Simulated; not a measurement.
WGe2N4 as a MoSi2N4-type monolayer, relaxed with r2SCAN. In-plane lattice: a = 2.998 Å, b = 2.998 Å, γ = 120.0°; thickness between the outer nuclei 7.33 Å. W has 6 N at 2.12 Å and 6 W at 3.00 Å; N has 1 Ge at 1.86 Å and 3 W at 2.12 Å; Ge has 4 N at 1.83–1.86 Å; N has 3 Ge at 1.83 Å.

```yaml
crystal:
  lattice:
    - [2.99804, 0.00000, 0.00000]
    - [-1.49902, 2.59638, 0.00000]
    - [0.00000, 0.00000, 38.60810]
  atoms:
    - { symbol: W, position: [0.00000, 0.00000, 0.33672] }
    - { symbol: N, position: [0.33333, 0.66667, 0.36824] }
    - { symbol: N, position: [0.33333, 0.66667, 0.30519] }
    - { symbol: Ge, position: [0.33333, 0.66667, 0.41629] }
    - { symbol: Ge, position: [0.33333, 0.66667, 0.25714] }
    - { symbol: N, position: [0.66667, 0.33333, 0.43162] }
    - { symbol: N, position: [0.66667, 0.33333, 0.24182] }
```
Periodic in the plane only; c spans the vacuum.

3 runs of a PAW code on this cell differ in the functional (and in the settings that go with it). Levels are in eV from each run's valence top; v1 is the last filled band, c1 the first empty one.

Run A, mean stress -2.3 N/m (compression positive):
```tsv
point	v4	v3	v2	v1	c1	c2
Γ	-3.38	-3.38	-2.73	0.00	2.82	2.94
M	-3.83	-3.14	-2.88	-1.50	3.04	3.57
K	-3.91	-3.55	-3.33	-0.67	1.73	4.68
Γ–M (0.12)	-3.57	-3.46	-2.62	-0.03	2.73	3.11
Γ–M (0.17)	-3.65	-3.51	-2.59	-0.08	2.72	3.21
```

Run B, mean stress 0.0 N/m (compression positive):
```tsv
point	v4	v3	v2	v1	c1	c2
Γ	-3.08	-3.08	-2.40	-0.01	2.30	2.36
M	-3.38	-2.79	-2.48	-1.32	2.60	3.08
K	-3.48	-3.08	-2.89	-0.65	1.39	4.02
Γ–M (0.12)	-3.25	-3.15	-2.29	0.00	2.20	2.53
Γ–M (0.17)	-3.32	-3.20	-2.26	-0.03	2.18	2.63
```

Run C, mean stress -2.3 N/m (compression positive):
```tsv
point	v4	v3	v2	v1	c1	c2
Γ	-3.43	-3.43	-2.78	0.00	3.49	3.63
M	-3.90	-3.19	-2.94	-1.54	3.73	4.27
K	-3.98	-3.62	-3.40	-0.68	2.38	5.39
Γ–M (0.12)	-3.62	-3.50	-2.67	-0.03	3.40	3.80
Γ–M (0.17)	-3.70	-3.56	-2.64	-0.08	3.38	3.90
```

**Question.** Match the runs to r2SCAN, HSE06, PBE0.

**Answer.** A is HSE06, B is r2SCAN, C is PBE0. In order of the gap: r2SCAN 1.39, HSE06 1.73, PBE0 2.38 eV. The stress vanishes for r2SCAN, which relaxed the cell.

No spin polarisation. The prototype was imposed, so other structures may be more stable.

No spin-orbit coupling is included; it can move band edges with weight on the heavy atoms by tenths of an eV.

The program warns that its thresholds are loose for a hybrid's stress.

Where an edge lies off the special points, it is a point of the mesh or the k point where a search put PBE's edge or least direct gap, reused for the other functionals, whose own edges may lie a little apart.

The meshes of the hybrids are coarse, so their gaps aren't converged to the digits shown.

Wall-clock times with 7 atoms in the input: PBE band structure, 12 s; r2SCAN single point, 19 s; PBE relaxation, 48 s; r2SCAN relaxation, 63 s; PBE0 single point, 2 min; HSE06 single point, 2.1 min. They ran on 4 threads of Arm Neoverse V2. Launch command: `dft run input.yaml --threads 4 --pin off --max-ram 5529MiB --backend cpu --events-out ev --progress --plain --runs-dir out`. Each time covers all that its run computed. The hosts were shared, and the program was a development build.
